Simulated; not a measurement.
Theory: DFT PBE, scalar-relativistic, plane waves, PAW. Each cell gets a short relaxation within its symmetry: 420 eV, a coarse mesh through Γ, smearing of 0.2 eV, at most 16 steps to 0.08 eV/Å and 0.8 GPa. No spin polarisation. Energies are free energies per atom, good to about 0.1 eV/atom between metallic cells, end volumes are rough, and groups of ends are read at 0.1 Å.

Two unrelaxed guesses for Ca3Zn3Pd2:

A.

```cif
data_structure
_symmetry_space_group_name_H-M 'I4/mmm'
_symmetry_Int_Tables_number 139
_cell_length_a 5.7140
_cell_length_b 5.7140
_cell_length_c 10.2818
_cell_angle_alpha 90.000
_cell_angle_beta 90.000
_cell_angle_gamma 90.000
_cell_volume 335.70
loop_
_atom_site_label
_atom_site_type_symbol
_atom_site_symmetry_multiplicity
_atom_site_Wyckoff_symbol
_atom_site_fract_x
_atom_site_fract_y
_atom_site_fract_z
_atom_site_occupancy
Ca1 Ca 2 a 0.00000 0.00000 0.00000 1
Ca2 Ca 4 c 0.00000 0.50000 0.00000 1
Zn1 Zn 4 d 0.00000 0.50000 0.25000 1
Zn2 Zn 2 b 0.50000 0.50000 0.00000 1
Pd1 Pd 4 e 0.50000 0.50000 0.26982 1
```

B.

```cif
data_structure
_symmetry_space_group_name_H-M 'I4/mmm'
_symmetry_Int_Tables_number 139
_cell_length_a 5.4408
_cell_length_b 5.4408
_cell_length_c 10.0678
_cell_angle_alpha 90.000
_cell_angle_beta 90.000
_cell_angle_gamma 90.000
_cell_volume 298.03
loop_
_atom_site_label
_atom_site_type_symbol
_atom_site_symmetry_multiplicity
_atom_site_Wyckoff_symbol
_atom_site_fract_x
_atom_site_fract_y
_atom_site_fract_z
_atom_site_occupancy
Ca1 Ca 4 c 0.00000 0.50000 0.00000 1
Ca2 Ca 2 b 0.50000 0.50000 0.00000 1
Zn1 Zn 4 d 0.00000 0.50000 0.25000 1
Zn2 Zn 2 a 0.00000 0.00000 0.00000 1
Pd1 Pd 4 e 0.50000 0.50000 0.20745 1
```

Question: Does the order of the two change on relaxation?

Answer: As given, A is lower by 0.34 eV/atom. Relaxed, both fall into the same structure. A goes from I4/mmm at 21.0 Å³/atom to I4/mmm at 22.9 Å³/atom and gains 0.16 eV/atom. B goes from I4/mmm at 18.6 Å³/atom to I4/mmm at 22.8 Å³/atom and gains 0.50 eV/atom. The closest pair in A goes from Ca–Pd at 2.37 Å to Zn–Pd at 2.61 Å. The closest pair in B goes from Ca–Pd at 2.09 Å to Zn–Pd at 2.61 Å. At the end, in A: Ca on a site of symmetry 4/mmm has 4 Ca at 2.85 Å and 2 Pd at 3.01 Å; around Zn on a site of symmetry -4m2 lie 2 Ca at 2.81 Å and 4 Pd at 2.86 Å; Pd has 1 Zn at 2.61 Å, 4 Zn at 2.86 Å and 1 Ca at 3.01 Å; 2 more sites not described. The lowest end among all the guesses of this search lies 0.77 eV/atom under the better of the two.

Cost: of two of the runs behind this (PBE cell relaxation; inputs of 8 atoms), the shorter needed 2 min of wall time and the longer 2.4 min, on one thread of Arm Neoverse N1. Launch command: `dft run input.yaml --threads 1 --pin off --max-ram 2560MiB --backend cpu --events-out ev --progress --plain --runs-dir out`. The hosts were shared, and the program was a development build.
